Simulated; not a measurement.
Cu Kα1 powder pattern (kinematic, no thermal factors).
2θ (°) (relative intensity): 14.62 (100), 25.12 (7), 25.46 (46), 29.18 (11), 36.07 (66), 39.11 (34), 39.34 (16), 44.88 (10), 47.25 (6), 51.56 (6), 52.12 (22), 52.31 (17), 53.89 (6), 54.62 (6), 58.36 (9), 58.88 (4), 61.02 (3), 66.73 (6), 67.21 (6), 67.37 (3), 70.71 (5), 71.34 (5), 73.13 (2), 76.52 (10), 76.97 (13), 78.42 (4), 82.78 (2), 87.03 (5), 88.21 (5), 88.89 (3), 89.63 (3)

The pattern is computed from a structure relaxed with DFT PBE, scalar-relativistic, plane waves, PAW. No spin polarisation. Its elements are In, S.

**Question.** Give the structure.

**Answer.** In2S3.
Space group P6/mmm (No. 191). a = 6.990 Å, b = 6.990 Å, c = 3.543 Å, α = 90.00°, β = 90.00°, γ = 120.00°
| atom | site | symmetry | x | y | z |
| --- | --- | --- | --- | --- | --- |
| In | 2d | -6m2 | 0.3333 | 0.6667 | 0.5000 |
| S | 3f | mmm | 0.5000 | 0.5000 | 0.0000 |

A pattern alone doesn't exclude other cells with like lines; this is the one computed.

It was reached by relaxing an invented guess, and it needn't be the stable form of this composition.

Wall-clock times with 5 atoms in the input, where recorded: PBE cell relaxation, 42 s; PBE single point, 85 s. They ran on one thread of AMD EPYC 7R43 (Zen 3). This isn't a like-for-like benchmark. The hosts were shared with other jobs. The program was a development build.
